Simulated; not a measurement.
The elements of this relaxed trial crystal are hidden behind letters.

```
lattice vectors (Å)
   4.6399    0.0000    0.0000
   0.0000    4.6399    0.0000
   0.0000    0.0000   19.7088
fractional positions
X 0.0000 0.0000 0.0000
Z 0.0000 0.0000 0.6702
Z 0.5000 0.5000 0.8402
Z 0.5000 0.5000 0.1598
Z 0.0000 0.0000 0.3298
Z 0.5000 0.5000 0.5000
Q 0.5000 0.0000 0.9259
Q 0.0000 0.5000 0.0741
Q 0.5000 0.0000 0.2448
Q 0.0000 0.5000 0.4149
Q 0.5000 0.0000 0.5851
Q 0.0000 0.5000 0.7552
```

The calculation used DFT PBE, scalar-relativistic, plane waves, PAW. Cutoff 420 eV, Γ-centred 8×8×2 mesh (12-atom cell), Gaussian smearing of 0.10 eV, no spin polarisation.

* Space group: P-4m2 (No. 115)
* Conventional cell: a = 4.640 Å, c = 19.709 Å
* Volume per atom: 35.36 Å³
* Density: 5.21 g/cm³
* Energy over the elements: −0.13 eV/atom
* Gap on the 8×8×2 mesh of the 12-atom cell: 0 eV (the bands meet within 0.015 eV)

Energies are uncorrected and count from the elements' standard states at the same level.

**Question.** X is a p-block element of period 3, Z is a p-block element of period 5 and Q is a p-block element of period 5. Which elements are they?

**Answer.** X = Al, Z = In, Q = Sb, so the formula is AlIn5Sb6. Density times volume gives a mean mass of 5.21 × 35.36/1.6605 = 110.9 u per atom, and this set has 111.0 u. Al has 4 Sb at 2.74 Å; around In on a site of symmetry 2mm lie 4 Sb at 2.86 Å; Sb on its first site is surrounded by 2 Al at 2.74 Å and 2 In at 2.87 Å; 4 more sites not described. Other sets within the hints have nearly the same mass, so mass alone doesn't settle it; this one was computed.

Spin–orbit coupling, which can matter for Sb, is left out. The zero gap may come from the functional, which often closes small gaps. A structure relaxed within its symmetry needn't be a true minimum.

Wall-clock times with 12 atoms in the input, where recorded: PBE single point, 25 s; PBE cell relaxation (2 runs), 3 to 19 min each. They ran on one thread of Intel Xeon at 2.5 GHz (Skylake/Cascade Lake). Launch command: `dft run input.yaml --threads 1 --pin off --max-ram 2560MiB --backend cpu --events-out ev --progress --plain --runs-dir out`. The times give a sense of scale, and aren't a controlled comparison. The hosts were shared, so the times are rough. The program was a development build.
